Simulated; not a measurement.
Method: DFT PBE, scalar-relativistic, plane waves, PAW. All cells share a 420 eV cutoff and Γ-centred k meshes spaced at most about 0.3 Å⁻¹ (2π included). No spin polarisation.

These are static total energies at zero pressure.

Two relaxed structures of BaCdCl4:

A.

```cif
data_structure
_symmetry_space_group_name_H-M 'Cmmm'
_symmetry_Int_Tables_number 65
_cell_length_a 9.4394
_cell_length_b 9.5737
_cell_length_c 4.3634
_cell_angle_alpha 90.000
_cell_angle_beta 90.000
_cell_angle_gamma 90.000
_cell_volume 394.31
loop_
_atom_site_label
_atom_site_type_symbol
_atom_site_symmetry_multiplicity
_atom_site_Wyckoff_symbol
_atom_site_fract_x
_atom_site_fract_y
_atom_site_fract_z
_atom_site_occupancy
Ba1 Ba 2 a 0.00000 0.00000 0.00000 1
Cd1 Cd 2 c 0.50000 0.00000 0.50000 1
Cl1 Cl 4 h 0.22335 0.00000 0.50000 1
Cl2 Cl 4 i 0.50000 0.17745 0.00000 1
```

B.

```cif
data_structure
_symmetry_space_group_name_H-M 'P4/mmm'
_symmetry_Int_Tables_number 123
_cell_length_a 4.8960
_cell_length_b 4.8960
_cell_length_c 7.1398
_cell_angle_alpha 90.000
_cell_angle_beta 90.000
_cell_angle_gamma 90.000
_cell_volume 171.15
loop_
_atom_site_label
_atom_site_type_symbol
_atom_site_symmetry_multiplicity
_atom_site_Wyckoff_symbol
_atom_site_fract_x
_atom_site_fract_y
_atom_site_fract_z
_atom_site_occupancy
Ba1 Ba 1 d 0.50000 0.50000 0.50000 1
Cd1 Cd 1 a 0.00000 0.00000 0.00000 1
Cl1 Cl 4 i 0.50000 0.00000 0.77331 1
```

Problem. Which is lower in energy, and by how much?

Solution. A is lower, by 78 meV/atom. A has Ba and Cd ordered on rutile sites, space group Cmmm (No. 65), 32.9 Å³/atom and a gap of 3.15 eV on its mesh; B has Ba and Cd ordered on fluorite sites, space group P4/mmm (No. 123), 28.5 Å³/atom and a gap of 1.85 eV. Counting Cl atoms around Ba and Cd (those within 1.25 times the shortest such distance or 1.15 times the sum of covalent radii; the shortest distance is added where it is long for a bond), A has Ba 6, Cd 6 and B has Ba 8, Cd 8 from 2.9 Å. The lower one is the more open, so pressure narrows the difference. Both come from invented guesses. The lowest form computed isn't among them: it has space group I-42m (No. 121), 32.2 Å³/atom and lies 39 meV/atom below the best shown.

Kohn–Sham gaps at this level usually fall short of measured ones. Cells relaxed within their symmetry can be saddle points. Some structure types and database cells were kept out of the candidates from the start, so a known form may be missing.
